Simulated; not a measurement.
Crystal: InHg.

```xyz
2
Lattice="0.0000 3.0688 3.0688 3.0688 0.0000 3.0688 3.0688 3.0688 0.0000" Properties=species:S:1:pos:R:3 pbc="T T T"
In    0.0000    0.0000    0.0000
Hg    3.0688    3.0688    3.0688
```

The cell was built by a generator and needn't be a form met in nature.

```yaml
Program: an electronic-structure code
Task: relaxation of cell and atoms
Functional: revPBE
Dispersion: D3(BJ)
Potentials_or_basis: built-in PAW
Cutoff: "420 eV (not typed: the program's choice for these potentials)"
k_mesh: 8 × 8 × 8
Occupations: fermi-dirac, width 0.05 eV
Spin: no spin polarisation
```

At the start: volume 28.90 Å³/atom.

Question: Where does the relaxation end?

Answer: It ends after 5 steps and the volume is 26.67 Å³/atom (-7.7 %); space group Fm-3m (No. 225, to 0.05 Å).

The path:
| step | energy change (eV) | largest force (eV/Å) | volume (Å³) |
| --- | --- | --- | --- |
| 1 | 0.0000 | 0.0000 | 57.80 |
| 2 | -0.0315 | 0.0000 | 54.41 |
| 3 | -0.0339 | 0.0000 | 53.08 |
| 4 | -0.0340 | 0.0000 | 53.34 |
| 5 | -0.0327 | 0.0000 | 53.34 |

Final structure:
```cif
data_structure
_symmetry_space_group_name_H-M 'P 1'
_symmetry_Int_Tables_number 1
_cell_length_a 4.2254
_cell_length_b 4.2254
_cell_length_c 4.2254
_cell_angle_alpha 60.000
_cell_angle_beta 60.000
_cell_angle_gamma 60.000
_cell_volume 53.34
loop_
_atom_site_label
_atom_site_type_symbol
_atom_site_fract_x
_atom_site_fract_y
_atom_site_fract_z
_atom_site_occupancy
In1 In 0.00000 0.00000 0.00000 1
Hg1 Hg 0.50000 0.50000 0.50000 1
```

Caveat: the plane-wave basis is chosen anew once the cell has moved, so the energies of steps on either side of that aren't comparable; pairwise dispersion overbinds metals, which lowers pressure and volume; the PAW data sets come from PBE, with cores solved anew for the run's functional, which leaves a small shift of forces and pressure.

Time and hardware: the revPBE+D3(BJ) cell relaxation behind this (2 atoms in its input) took 9.5 s of wall time on 2 threads of Arm Neoverse N1, with a peak memory of 0.35 GiB. The command was `dft run input.yaml --threads 2 --pin off --max-ram 5632MiB --backend cpu --events-out ev --progress --plain --runs-dir out`. The host was shared, and the program was a development build.
